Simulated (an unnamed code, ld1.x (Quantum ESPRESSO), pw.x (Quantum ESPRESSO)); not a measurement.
**Ge: does the TM potential hold in the solid?**

```
Element                 : germanium (Ge)
Generator               : ld1.x (Quantum ESPRESSO) 7.5
Type                    : norm-conserving Troullier–Martins (Kleinman–Bylander form)
Functional              : PBEsol
Relativity              : scalar-relativistic
Frozen core             : [Ar] 3d10
Valence charge          : 4
Reference configuration : 4s2 4p2
Partial waves           : 4p (bound): rc 1.50 bohr; 4d channel at -0.15 Ry: rc 1.85 bohr; 4s (bound): rc 1.75 bohr
Local potential         : the s channel
Core correction         : none
```

Atomic tests: cutoffs needed: 40 Ry and 70 Ry (the cutoffs (Ry, on a coarse ladder) from which the occupation-weighted sum of valence levels, in a spherical-Bessel basis at the reference potential, stays within 10 and 1 mRy of its value at 400 Ry); ghost test: ghost states, extra bound levels that the all-electron valence spectrum of the same l lacks: p at -371.1 eV, d at -52.3 eV; a true bound ghost makes a file unfit for plane-wave use (spherical-Bessel basis up to 400 Ry, 20 bohr box); largest excitation error: +44 meV (all-electron minus pseudo) for 4s0 4p4, out of 7 test configurations.

Crystal test: bcc Ge in pw.x 7.5, no spin, 14³ k-points, Fermi–Dirac smearing 0.01 Ry, cutoffs 85/340 Ry. The reference is all-electron LAPW (unnamed code) with the same functional, mesh and smearing; V0 and B0 come from Birch–Murnaghan fits to the pressures at five volumes. Errors are pseudo minus all-electron; Δ is the rms difference of the E(V) curves that follow from these fits, minima aligned, over ±6 % about the mean V0. Mesh and smearing are coarse, so the numbers serve the comparison and aren't converged zero-temperature values; the lattice is a test structure that the element need not adopt.

```csv
V (Å³/atom),P all-electron (GPa),P pseudo (GPa)
17.383,4.19,-217.18
17.841,1.91,-212.90
18.298,-0.09,-208.09
18.755,-1.83,-201.79
19.213,-3.36,-195.90
```

All-electron: a0 = 3.319 Å (V0 = 18.28 Å³/atom), B0 = 75.0 GPa.

Pseudopotential: converged, but broken (pressure over 100 GPa off). The pressure does not cross zero within the volumes sampled, so no fit is given. The pseudo pressure rises with volume over the whole range, a mechanical instability. Note: ghost states, extra bound levels that the all-electron valence spectrum of the same l lacks: p at -371.1 eV, d at -52.3 eV. A true bound ghost makes a file unfit for plane-wave use. A pressure error of this size marks a broken potential; the numbers have no physical meaning.

At the middle volume, how do free energy and pressure move when the wave cutoff is lowered (ecutrho kept at four times it)?

```tsv
cutoff (Ry)	shift of F (meV/atom)	shift of P (GPa)
38	+112135.8	-4103.63
51	+35048.9	+187.37
68	+19638.2	-476.31
```

The run at the middle volume (104 k-points, 7 iterations) took about 16 s on one core of a shared host (Neoverse-V1, 32 threads, 247 GiB, load 14).
